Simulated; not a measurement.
A 12-atom cell of MgCd₃F₈ built on the fluorite structure (relaxed group Cmmm) was relaxed with 3 functionals, cell and atoms free, the symmetry of the start kept (meshes: PBE 4×4×6, r2SCAN 4×4×6, PBEsol 4×4×6). All values are calculated for a non-magnetic cell, which may be hypothetical.

The PBEsol result:
```yaml
crystal:
  lattice:
    - [3.70207, -5.29444, 0.00000]
    - [3.70207, 5.29444, 0.00000]
    - [0.00000, 0.00000, 3.76651]
  atoms:
    - { symbol: Cd, position: [0.00000, 0.00000, 0.00000] }
    - { symbol: F, position: [0.38351, 0.61649, 0.50000] }
    - { symbol: F, position: [0.12490, 0.87510, 0.50000] }
    - { symbol: Cd, position: [0.50000, 0.00000, 0.50000] }
    - { symbol: F, position: [0.85583, 0.61503, 0.00000] }
    - { symbol: F, position: [0.61503, 0.85583, 0.00000] }
    - { symbol: Cd, position: [0.00000, 0.50000, 0.50000] }
    - { symbol: F, position: [0.38497, 0.14417, 0.00000] }
    - { symbol: F, position: [0.14417, 0.38497, 0.00000] }
    - { symbol: Mg, position: [0.50000, 0.50000, 0.00000] }
    - { symbol: F, position: [0.87510, 0.12490, 0.50000] }
    - { symbol: F, position: [0.61649, 0.38351, 0.50000] }
```

It is orthorhombic, Cmmm (No. 65); conventional cell a = 7.404 Å, b = 10.589 Å, c = 3.767 Å, 12.30 Å³ an atom. Cd is surrounded by 8 F at 2.30–2.34 Å; F is surrounded by 2 Mg at 2.25 Å and 2 Cd at 2.33 Å; F is surrounded by 4 Cd at 2.28–2.30 Å; Cd is surrounded by 8 F at 2.28–2.33 Å; F is surrounded by 1 Mg at 2.16 Å and 3 Cd at 2.33–2.34 Å; Mg is surrounded by 8 F at 2.16–2.25 Å.

Task: What lattice does r2SCAN give?

Result: a = 7.400 Å, b = 10.589 Å, c = 3.768 Å; the volume differs by 0.0 % from PBEsol's. Around Cd lie 8 F at 2.30–2.34 Å; around F lie 2 Mg at 2.25 Å and 2 Cd at 2.33 Å; around F lie 4 Cd at 2.28–2.30 Å (further sites aren't listed).

Task: How does the cell change with PBE?

Result: a = 7.510 Å, b = 10.764 Å, c = 3.839 Å; the volume differs by +5.1 % from PBEsol's. Cd is surrounded by 8 F at 2.34–2.38 Å; F is surrounded by 2 Mg at 2.29 Å and 2 Cd at 2.36 Å; F is surrounded by 4 Cd at 2.31–2.34 Å (further sites aren't listed).

Task: Held at the r2SCAN cell, what mean stress does PBE find, and does its sign point to its own minimum?

Result: Yes. PBE +5.38 GPa, and its relaxed volume is +5.1 % from r2SCAN's. Compression counts positive, so a positive stress asks for a larger cell.

Wall-clock times with 12 atoms in the input: PBE band structure, 5.7 s; r2SCAN relaxation, 7.4 s; PBEsol relaxation, 8.5 s; PBE relaxation, 11 s. They ran on one NVIDIA H100 GPU, with 2 threads of AMD EPYC 7R13 (Zen 3). The times give a sense of scale, and aren't a controlled comparison. The hosts were shared, so the times are rough. The program was a development build.
